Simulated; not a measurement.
Theory: DFT PBE, scalar-relativistic, plane waves, PAW. All cells share a 420 eV cutoff and Γ-centred k meshes spaced at most about 0.3 Å⁻¹ (about 0.25 or finer for metals, 2π included). Spin is collinear.

Each guess is relaxed in cell and atoms at zero pressure, on a coarse mesh first where it starts far from rest and then on a converged one. The steps can't lower the symmetry of the start, but it can rise. Energies are static (0 K, no zero-point motion).

Two unrelaxed guesses for ScRhC₄N₄:

Guess 1. (collinear spin from parallel moments)

```cif
data_structure
_symmetry_space_group_name_H-M 'P4/mmm'
_symmetry_Int_Tables_number 123
_cell_length_a 7.3532
_cell_length_b 7.3532
_cell_length_c 4.3224
_cell_angle_alpha 90.000
_cell_angle_beta 90.000
_cell_angle_gamma 90.000
_cell_volume 233.71
loop_
_atom_site_label
_atom_site_type_symbol
_atom_site_symmetry_multiplicity
_atom_site_Wyckoff_symbol
_atom_site_fract_x
_atom_site_fract_y
_atom_site_fract_z
_atom_site_occupancy
Sc1 Sc 1 a 0.00000 0.00000 0.00000 1
Rh1 Rh 1 c 0.50000 0.50000 0.00000 1
C1 C 4 j 0.19444 0.80556 0.00000 1
N1 N 4 j 0.30695 0.69305 0.00000 1
```

Guess 2. (collinear spin from parallel moments)

```cif
data_structure
_symmetry_space_group_name_H-M 'P-43m'
_symmetry_Int_Tables_number 215
_cell_length_a 6.0125
_cell_length_b 6.0125
_cell_length_c 6.0125
_cell_angle_alpha 90.000
_cell_angle_beta 90.000
_cell_angle_gamma 90.000
_cell_volume 217.36
loop_
_atom_site_label
_atom_site_type_symbol
_atom_site_symmetry_multiplicity
_atom_site_Wyckoff_symbol
_atom_site_fract_x
_atom_site_fract_y
_atom_site_fract_z
_atom_site_occupancy
Sc1 Sc 1 b 0.50000 0.50000 0.50000 1
Rh1 Rh 1 a 0.00000 0.00000 0.00000 1
C1 C 4 e 0.18408 0.18408 0.18408 1
N1 N 4 e 0.29643 0.29643 0.29643 1
```

Question: Which guess leads to the lower structure, and by how much?

Answer: Guess 2 ends lower, by 189 meV/atom. Guess 1: P4/mmm at 23.4 Å³/atom → P4/mmm at 25.5 Å³/atom; Guess 2: P-43m at 21.7 Å³/atom → P-43m at 22.1 Å³/atom. The shortest distance is 1.17 Å (C–N) in the end of guess 1 and 1.19 Å (C–N) in the end of guess 2. End of guess 1. Conventional cell: a = 7.592 Å, c = 4.429 Å. Around Sc lie 4 C at 2.25 Å; Rh is surrounded by 4 N at 1.95 Å; around C lie 1 N at 1.17 Å and 1 Sc at 2.25 Å; N has 1 C at 1.17 Å and 1 Rh at 1.95 Å. End of guess 2. Conventional cell: a = 6.045 Å. Sc is surrounded by 4 N at 2.08 Å; Rh is surrounded by 4 C at 1.97 Å; C is surrounded by 1 N at 1.19 Å and 1 Rh at 1.97 Å; N is surrounded by 1 C at 1.19 Å and 1 Sc at 2.08 Å.

Ends held by symmetry can be saddle points. Even the lowest of the cells shown lies +0.12 eV/atom against the elements. No dispersion correction is applied, so the spacing and binding between layers, chains or molecules are poorly described (P4/mmm), and this can change margins and order among such cells. The magnetic state reached may not be the lowest. Some structure types and database cells were kept out of the candidates from the start, so a known form may be missing.
